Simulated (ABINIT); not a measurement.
Write the native input for ABINIT 10.8.3 (patched build) that does the following.

```
Task                : single point
Functional          : PBE
Potentials or basis : JTH PAW PBE v2.0
Cutoff              : 408 eV
k mesh              : 8 × 8 × 8
Occupations         : fermi-dirac, width 0.05 eV
Spin                : no spin polarisation
Fine-grid cutoff    : 816.342 eV
```

Crystal: TiTe.

```
Ti Te
1.0
     0.00000    3.05007    3.05007
     3.05007    0.00000    3.05007
     3.05007    3.05007    0.00000
Ti Te
1 1
Direct
  0.50000 0.50000 0.50000
  0.00000 0.00000 0.00000
```

The cell comes from a database or a generator and needn't be the stable form of this composition.

These files were run (other wordings do the same):

run.abi

```
pp_dirpath "./"
pseudos "Ti.GGA_PBE-JTH.xml, Te.GGA_PBE-JTH.xml"

acell 8.1512313077 8.1512313077 8.1512313077
rprim
     0.0000000000     0.7071067812     0.7071067812
     0.7071067812     0.0000000000     0.7071067812
     0.7071067812     0.7071067812     0.0000000000
ntypat 2
znucl 22 52
natom 2
typat 1 2
xred
     0.5000000000     0.5000000000     0.5000000000
     0.0000000000     0.0000000000     0.0000000000

ecut 15.0
pawecutdg 30.0
pawxcdev 0

kptopt 1
ngkpt 8 8 8
nshiftk 1
shiftk 0.0 0.0 0.0

ixc 11

nband 13
occopt 3
tsmear 0.05 eV

nstep 100
tolvrs 1.0e-9

iomode 3
prtwf 0
prteig 0
prtebands 0
enunit 2
prtden 1
prtvha 1
prtvclmb 1
prtpot 1
```

Potentials or basis: JTH PAW PBE v2.0.

The run is started by

```console
$ abinit run.abi > log 2>&1
```

It gave:

The pressure is -10.5 GPa and the band gap on the k mesh is none (metal or under the smearing width). The valence electrons inside the program's atomic spheres are Ti 9.97; Te 3.11.

Wall time 19 s on 1 thread of Arm Neoverse V1, with other jobs on the host, peak memory 0.12 GiB.
